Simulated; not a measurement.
CdO: relaxed-ion elastic tensor

All numbers below come from an electronic-structure code, DFT PBE, scalar-relativistic, plane waves, PAW. Settings: 420 eV plane-wave cutoff, Γ-centred 20×20×20 mesh, Fermi-Dirac smearing of 0.15 eV. No spin polarisation.

The cell, relaxed at this level:
```
Cd O
1.0
     0.00000    2.38427    2.38427
     2.38427    0.00000    2.38427
     2.38427    2.38427    0.00000
Cd O
1 1
Direct
  0.50000 0.50000 0.50000
  0.00000 0.00000 0.00000
```

The cell has the rock salt type, in a space group that the Crystallography Open Database lists for this formula; it was reached from a generator's guess. In a metal, frequencies and elastic constants depend on the k mesh and the smearing, soft modes and shear constants most. A semilocal functional can close a gap that the real compound has.

Problem. Give the relaxed-ion elastic constants (GPa, Voigt order xx yy zz yz xz xy, on the Cartesian axes of the cell above).

Solution.
C11 = 178.9, C12 = 98.9, C13 = 98.9, C22 = 178.9, C23 = 98.9, C33 = 178.9, C44 = 47.1, C55 = 47.1, C66 = 47.1 GPa; the others vanish.

Problem. Is the crystal stable against homogeneous strain?

Solution. Yes: the least eigenvalue of the tensor is 47.1 GPa.

Problem. And the moduli of a polycrystal (Hill averages)?

Solution. B = 126 GPa, G = 44 GPa, E = 118 GPa, ν = 0.34.

Run time: the PBE elastic-constant run behind this (2 atoms in its input) took 3 min on one thread of Arm Neoverse V1, with a peak memory of 0.74 GiB. The command was `dft run input.yaml --threads 1 --pin off --max-ram 2048MiB --backend cpu --events-out ev --progress --plain --runs-dir out`. The host was shared, and the program was a development build.
